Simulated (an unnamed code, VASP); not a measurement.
**Two plane-wave programs on Cr**

```
Cr
1.0
     2.50204    0.00000    0.00000
    -1.25102    2.16683    0.00000
     0.00000    0.00000    4.46889
Cr
2
Direct
  0.33333 0.66667 0.25000
  0.66667 0.33333 0.75000
```

Alike in both runs: task single point; functional revPBE; k mesh 16 × 16 × 8; occupations fermi-dirac, width 0.1 eV; no spin polarisation.

|  | VASP | unnamed code |
| --- | --- | --- |
| version | VASP 6.6.1 | unnamed code |
| potentials or method | VASP PAW PBE potentials, release 64 (Cr_pv) | plane waves (420 eV) with PAW, scalar-relativistic |
| plane-wave cutoff (eV) | 520 | 420 |
| valence electrons in the cell | 24 | 28 |

VASP gave:

| Property | Result |
| --- | --- |
| pressure (GPa) | -0.3 |
| largest component of the traceless stress (GPa) | 0.07 |

**Question.** Which values does the unnamed code return?

**Answer.** Pressure (GPa): 0.0; largest component of the traceless stress (GPa): 0.03.

The functional is the same, so the differences come from potentials, cutoffs and numerics. The two sets of potentials don't hold the same shells in valence.

Caveats: the PAW data sets were made with another functional, which shifts forces and pressure a little (VASP); the run has no spin polarisation. Spin polarisation is off, so any magnetic state and its effect on volume and gap are missing.
